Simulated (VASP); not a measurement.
Runs of VASP 6.6.1 on CeTe. It takes space group R-3m (No. 166, trigonal). The conventional cell has a = 3.251 Å, b = 3.251 Å, c = 15.558 Å, α = 90.00°, β = 90.00°, γ = 120.00°. Ce (site symmetry -3m) is surrounded by 6 Te at 3.20 Å and 6 Ce at 3.25 Å. Te (site symmetry -3m) has 6 Ce at 3.20 Å and 6 Te at 3.25 Å as nearest neighbours. The cell comes from a database or a generator and needn't be the stable form of this composition.

```csv
spin,fixed moment (μB),gap on the mesh (eV),pressure (GPa),moment (μB)
"collinear, zero start",-,none,9.3,0.00
"collinear, ferromagnetic start",2,-,16.2,2.00
"collinear, ferromagnetic start",-,none,9.3,(a)
"collinear, random start",-,none,9.6,0.02
```

Alike in all rows: task single point; level LDA+U; potentials or basis VASP PAW LDA potentials, release 64 (Ce, Te); Ce f U = 6 eV; cell as given; k mesh 7 × 7 × 7; cutoff (eV) 520; smearing gaussian 0.05 eV.

Fill in the values left out.

(a) 0.01.

Caveats: the magnetic or orbital state may not be the lowest; spin-orbit coupling is left out, which moves the levels of the heavy elements; the total moment is fixed, so each spin has its own Fermi level (some runs).

A k mesh can miss the band edges, and the runs leave out spin-orbit coupling on Ce, Te.

A gap of «none» marks a metal or a gap under the smearing width.

Time and hardware: 4 timed runs behind this (LDA+U single point; inputs of 2 atoms) needed 2.5 to 15 min of wall time each, on one MPI rank of Intel Xeon 6975P-C (Granite Rapids). Launch command: `mpirun -np 1 vasp_std > vasp.out`. The hosts were shared with other jobs, which can slow a run.
